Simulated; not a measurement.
**ThP in the rocksalt structure**

Computed with an electronic-structure code (plane waves, PAW, 420 eV cutoff): PBE with spin–orbit coupling, two-component spinors, Γ-centred 10×10×10 mesh, 0.05 eV Gaussian smearing. The datasets are the program's generated set soft_2.

```xyz
2
Lattice="0.0000 2.9260 2.9260 2.9260 0.0000 2.9260 2.9260 2.9260 0.0000" Properties=species:S:1:pos:R:3 pbc="T T T"
Th    2.9260    2.9260    2.9260
P     0.0000    0.0000    0.0000
```

The start was a prototype's sites filled with these elements; the Crystallography Open Database holds the compound in this structure.

Task: Which orbitals carry the states at the Fermi level, and how many states are there?

Result: Within 0.1 eV of it: Th 6d 55 %, Th 5f 34 %, P 3p 9 % (shares among the projected shells). The density of states at the Fermi level is about 1.3 states/eV per cell, averaged over 0.3 eV.

Density of states (tetrahedra, averaged over 0.4 eV; states/eV per cell of 2 atoms; energy in eV from the Fermi level; projections on Löwdin-orthogonalised atomic orbitals, summed over sites):

```tsv
E	total	Th 5f j=7/2	Th 6d	Th 5f j=5/2	P 3p	Th 7s
-5.25	0.0	0.0	0.0	0.0	0.0	0.0
-4.85	0.4	0.0	0.1	0.0	0.2	0.1
-4.45	1.1	0.0	0.3	0.0	0.6	0.2
-4.05	1.4	0.0	0.4	0.0	0.8	0.2
-3.65	1.1	0.0	0.3	0.0	0.6	0.1
-3.25	2.5	0.0	0.9	0.0	1.4	0.0
-2.85	3.0	0.1	0.9	0.0	1.8	0.0
-2.45	3.0	0.1	0.9	0.1	1.7	0.0
-2.05	2.2	0.1	0.7	0.1	1.2	0.0
-1.65	0.3	0.0	0.1	0.0	0.2	0.0
-1.25	0.4	0.0	0.2	0.0	0.1	0.0
-0.85	0.6	0.1	0.3	0.1	0.1	0.0
-0.45	0.8	0.1	0.5	0.1	0.1	0.0
-0.05	1.2	0.2	0.7	0.2	0.1	0.0
0.35	1.4	0.2	0.7	0.3	0.1	0.0
0.75	1.6	0.3	0.7	0.4	0.0	0.0
1.15	2.3	0.4	0.7	1.0	0.0	0.0
1.55	5.6	1.0	0.8	3.5	0.0	0.0
1.95	3.8	1.0	0.6	2.0	0.0	0.0
2.35	8.6	5.3	0.6	2.4	0.1	0.0
2.75	8.8	5.4	0.7	2.5	0.1	0.0
3.15	1.6	0.7	0.4	0.4	0.0	0.0
3.55	4.7	1.7	1.7	0.7	0.3	0.1
3.95	3.6	0.8	1.8	0.3	0.3	0.2
4.35	3.7	0.7	1.7	0.2	0.4	0.3
```

With 17 valence electrons in the calculation's cell and no magnetic order, the Kramers pairs of bands, two electrons each, can't all be full or empty: band theory demands a metal. (Only strong correlation, outside this picture, could make a Mott insulator of it.) A formal count (Th⁴⁺, P³⁻) leaves 1 electron a formula unit beyond the anions' closed shells. It goes into the bands above the anion p states, which fits the metal found.

Timing: a run of the calculation behind this (2 atoms in its input, 2 SCF iterations) took 38 s of wall time on 4 threads of Arm Neoverse N1, with a peak memory of 0.66 GiB. Command: `dft run input.yaml --threads 4 --pin off --max-ram 8192MiB --backend cpu --events-out ev --progress --plain --runs-dir out`. The host was shared, so the time is rough. The program was a development build.
